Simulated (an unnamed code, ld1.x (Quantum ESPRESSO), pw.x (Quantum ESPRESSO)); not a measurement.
Equation-of-state test of one TM potential (S (Z = 16))

sulfur (S), norm-conserving Troullier–Martins (Kleinman–Bylander form), made with ld1.x (Quantum ESPRESSO) 7.5 (PBE, scalar-relativistic). Core [Ne], reference 3s2 3p4. Waves: 3s (bound): rc 1.50 bohr; 3p (bound): rc 1.80 bohr; 3d channel at 0.3 Ry: rc 1.70 bohr. Local part: all-electron potential smoothed inside 1.60 bohr (lloc = -2). Core correction: none.

Atomic tests: cutoffs needed: 35 Ry and 60 Ry (the cutoffs (Ry, on a coarse ladder) from which the occupation-weighted sum of valence levels, in a spherical-Bessel basis at the reference potential, stays within 10 and 1 mRy of its value at 400 Ry); ghost test: no extra level below or beside the all-electron valence levels (s, p, d, f tested) (spherical-Bessel basis up to 400 Ry, 20 bohr box); largest excitation error: +181 meV (all-electron minus pseudo) for 3s2 3p0, out of 7 test configurations.

Crystal test: bcc S in pw.x 7.5, no spin, 15³ k-points, Fermi–Dirac smearing 0.01 Ry, cutoffs 75/300 Ry. The reference is all-electron LAPW (unnamed code) with the same functional, mesh and smearing; V0 and B0 come from Birch–Murnaghan fits to the pressures at five volumes. Errors are pseudo minus all-electron; Δ is the rms difference of the E(V) curves that follow from these fits, minima aligned, over ±6 % about the mean V0. Mesh and smearing are coarse, so the numbers serve the comparison and aren't converged zero-temperature values; the lattice is a test structure that the element need not adopt.

All-electron: a0 = 3.165 Å (V0 = 15.85 Å³/atom), B0 = 80.8 GPa.

Question: How far does the potential miss the all-electron equation of state?

Answer: mean pressure error (GPa): -0.12; a0 (Å): 3.163; a0 error (%): -0.05; B0 error (%): +0.5; Δ (meV/atom): 0.4.

| V (Å³/atom) | P all-electron (GPa) | P pseudo (GPa) |
| --- | --- | --- |
| 14.895 | 5.71 | 5.59 |
| 15.287 | 3.14 | 3.02 |
| 15.679 | 0.88 | 0.76 |
| 16.071 | -1.10 | -1.22 |
| 16.463 | -2.84 | -2.96 |

Question: At the middle volume, how do free energy and pressure move when the wave cutoff is lowered (ecutrho kept at four times it)?

Answer:

```csv
cutoff (Ry),shift of F (meV/atom),shift of P (GPa)
34,+140.7,-1.25
45,+57.1,-2.04
60,+3.3,-0.37
```

Input at the middle volume:

```
&control
  calculation='scf', prefix='x', pseudo_dir='./', outdir='./tmp', tstress=.true., disk_io='none'
/
&system
  ibrav=0, nat=1, ntyp=1, ecutwfc=75, ecutrho=300, nbnd=10,
  occupations='smearing', smearing='fd', degauss=0.01
/
&electrons
  conv_thr=1e-09, mixing_beta=0.4, electron_maxstep=70
/
ATOMIC_SPECIES
S 1.0 S.UPF
CELL_PARAMETERS angstrom
  -1.57671351 1.57671351 1.57671351
  1.57671351 -1.57671351 1.57671351
  1.57671351 1.57671351 -1.57671351
ATOMIC_POSITIONS crystal
S 0.0000 0.0000 0.0000
K_POINTS automatic
15 15 15 0 0 0
```

```bash
pw.x < S.scf.in > S.scf.out
```

Lines of the output:

```
Message from routine setup:
     using ibrav=0 with symmetry is DISCOURAGED, use correct ibrav instead
     lattice parameter (alat)  =       5.1607  a.u.
     unit-cell volume          =     105.8071 (a.u.)^3
     number of electrons       =         6.00
     number of Kohn-Sham states=           10
     kinetic-energy cutoff     =      75.0000  Ry
     charge density cutoff     =     300.0000  Ry
     scf convergence threshold =      1.0E-09
     Exchange-correlation= PBE
     number of k points=   120  Fermi-Dirac smearing, width (Ry)=  0.0100
     iteration #  1     ecut=    75.00 Ry     beta= 0.40
     total energy              =     -20.37197992 Ry
     estimated scf accuracy    <       0.00095496 Ry
     iteration #  2     ecut=    75.00 Ry     beta= 0.40
     total energy              =     -20.37205730 Ry
     estimated scf accuracy    <       0.00029194 Ry
     iteration #  3     ecut=    75.00 Ry     beta= 0.40
     total energy              =     -20.37208076 Ry
     estimated scf accuracy    <       0.00000917 Ry
     iteration #  4     ecut=    75.00 Ry     beta= 0.40
     total energy              =     -20.37208142 Ry
     estimated scf accuracy    <       0.00000002 Ry
     iteration #  5     ecut=    75.00 Ry     beta= 0.40
     the Fermi energy is     9.3229 ev
!    total energy              =     -20.37208144 Ry
     estimated scf accuracy    <          4.5E-10 Ry
     smearing contrib. (-TS)   =      -0.00363925 Ry
     The total energy is F=E-TS. E is the sum of the following terms:
     one-electron contribution =       5.09840237 Ry
     hartree contribution      =       0.94439602 Ry
     xc contribution           =      -4.42602317 Ry
     ewald contribution        =     -21.98521742 Ry
     convergence has been achieved in   5 iterations
          total   stress  (Ry/bohr**3)                   (kbar)     P=        7.64
     Message from routine punch:
     Nothing written, as per user request (disk_io='none')
```

The run at the middle volume (120 k-points, 5 iterations) took about 14 s on one core of a shared host (Neoverse-V1, 32 threads, 247 GiB, load 11).
